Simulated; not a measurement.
# ZrTiO$_{4}$ (P2/c) at 2 levels of theory

One geometry, relaxed with PBE; plane waves with PAW potentials, scalar-relativistic. No spin polarisation. Gaps are the least over mesh and band path; pressure is positive in compression.

```cif
data_structure
_symmetry_space_group_name_H-M 'P2/c'
_symmetry_Int_Tables_number 13
_cell_length_a 4.7674
_cell_length_b 3.1857
_cell_length_c 9.5350
_cell_angle_alpha 90.000
_cell_angle_beta 91.892
_cell_angle_gamma 90.000
_cell_volume 144.74
loop_
_atom_site_label
_atom_site_type_symbol
_atom_site_symmetry_multiplicity
_atom_site_Wyckoff_symbol
_atom_site_fract_x
_atom_site_fract_y
_atom_site_fract_z
_atom_site_occupancy
Zr1 Zr 2 c 0.00000 0.50000 0.00000 1
Ti1 Ti 2 f 0.50000 0.91298 0.75000 1
O1 O 4 g 0.31043 0.50718 0.84478 1
O2 O 4 g 0.79502 0.00001 0.89747 1
```

| level | cutoff (eV) | k mesh | gap (eV) | pressure (GPa) |
| --- | --- | --- | --- | --- |
| PBE | 420 | 6×8×4 | 2.62 | 0.0 |

**Question.** What comes out on the same cell with r2SCAN?

**Answer.**
```csv
level,cutoff (eV),k mesh,gap (eV),pressure (GPa)
r2SCAN,500,6×8×4,3.01,-4.0
```

It was reached by relaxing an invented guess, and it needn't be the stable form of this composition.

Wall-clock times with 12 atoms in the input, where recorded: PBE cell relaxation, 17 s; PBE single point, 45 s; r2SCAN single point, 77 s. They ran on 4 threads of Arm Neoverse V2. Each time covers all that its run computed. The hosts were shared, and the program was a development build.
